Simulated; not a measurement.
**CaC₂: how much do the potentials matter?**

CaC₂ in the CaC2 structure, in a typed cell, not relaxed.

```
Ca C
1.0
    -1.95000    1.95000    3.21000
     1.95000   -1.95000    3.21000
     1.95000    1.95000   -3.21000
Ca C
1 2
Cartesian
  0.0000 0.0000 0.0000
  0.0000 0.0000 2.5820
  0.0000 0.0000 3.8380
```

Settings of the calculation: PBE; k mesh 6×6×6; fixed occupations; no spin. Phonons (linear response) are harmonic and in cm⁻¹; i marks an unstable mode. Zone-centre lists hold the optical modes without the non-analytic term.

Caveats: coarse k mesh; atoms are off their rest positions.

The reference is the run on all-electron PAW datasets (no frozen core) at 940 eV and 16.27 Å³ an atom: top Γ mode (cm⁻¹) 1882; lowest Γ mode (cm⁻¹) 210; mean ε∞ 3.91; mean Born charge of Ca (e) 2.26.

The same calculation was made on the program generated PAW, the program hand-made PAW, JTH PAW, PseudoDojo norm-conserving, GBRV ultrasoft, norm-conserving. How far do the results move?


```json
{"potentials": "unnamed code generated PAW", "cutoff (eV)": "420", "top Γ mode (cm⁻¹)": "1881", "lowest Γ mode (cm⁻¹)": "210", "mean ε∞": "3.91", "mean Born charge of Ca (e)": "2.26"}
{"potentials": "unnamed code hand-made PAW", "cutoff (eV)": "820", "top Γ mode (cm⁻¹)": "1884", "lowest Γ mode (cm⁻¹)": "210", "mean ε∞": "3.91", "mean Born charge of Ca (e)": "2.26"}
{"potentials": "JTH PAW", "cutoff (eV)": "870", "top Γ mode (cm⁻¹)": "1895", "lowest Γ mode (cm⁻¹)": "210", "mean ε∞": "3.90", "mean Born charge of Ca (e)": "2.26"}
{"potentials": "PseudoDojo norm-conserving", "cutoff (eV)": "1116", "top Γ mode (cm⁻¹)": "1884", "lowest Γ mode (cm⁻¹)": "210", "mean ε∞": "3.90", "mean Born charge of Ca (e)": "2.26"}
{"potentials": "GBRV ultrasoft", "cutoff (eV)": "544", "top Γ mode (cm⁻¹)": "1914", "lowest Γ mode (cm⁻¹)": "210", "mean ε∞": "3.90", "mean Born charge of Ca (e)": "2.26"}
{"potentials": "norm-conserving", "cutoff (eV)": "1116", "top Γ mode (cm⁻¹)": "1883", "lowest Γ mode (cm⁻¹)": "210", "mean ε∞": "3.91", "mean Born charge of Ca (e)": "2.26"}
```

The largest move among the frequencies in the table is 32.1 cm⁻¹, in the top Γ mode on GBRV ultrasoft.
